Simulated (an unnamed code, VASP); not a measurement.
Two plane-wave programs on Si2HC2

```xyz
10
Lattice="3.0800 0.0000 0.0000 -1.5400 2.6674 0.0000 0.0000 0.0000 25.7900" Properties=species:S:1:pos:R:3 pbc="T T T"
C     0.0000    0.0000    8.6000
C     0.0000    1.7782   11.1200
C     1.5400    0.8891   13.6400
C     0.0000    1.7782   16.1600
Si    0.0000    1.7782    9.2300
Si    1.5400    0.8891   11.7500
Si    0.0000    1.7782   14.2700
Si    0.0000    0.0000   16.7900
H     0.0000    0.0000   18.2900
H     0.0000    0.0000    7.5000
```

Alike in both runs: task relaxation of the atoms; functional PBE; k mesh 9 × 9 × 1; occupations gaussian, width 0.02 eV; no spin polarisation.

```csv
,VASP,unnamed code
version,VASP 6.6.1,unnamed code
potentials or method,"VASP PAW PBE potentials, release 64 (C, Si, H)","scalar-relativistic, plane waves, PAW"
plane-wave cutoff (eV),520,420
valence electrons in the cell,34,34
```

|  | VASP | unnamed code | unnamed code less VASP |
| --- | --- | --- | --- |
| gap on the k mesh at the Fermi level, each at its own relaxed structure (eV) | 2.56 | 2.56 | +0.002 |

As with any semilocal functional, this PBE gap is likely too small.

Time and hardware:

|  | VASP | unnamed code |
| --- | --- | --- |
| wall time | not given | 3.8 s |
| run on | 1 core | 8 threads |
| processor | Intel Xeon Platinum 8559C (Emerald Rapids) | Intel Xeon Platinum 8375C (Ice Lake) |
| launch command | `mpirun -np 1 vasp_std > vasp.out` | `dft run input.yaml --threads 8 --pin off --max-ram 14336MiB --backend cpu --events-out ev --progress --plain --runs-dir out` |

Each run was timed once on a shared host, so it is rough. The unnamed code's time covers its whole relaxation, of 5 steps. The unnamed code was a development build.
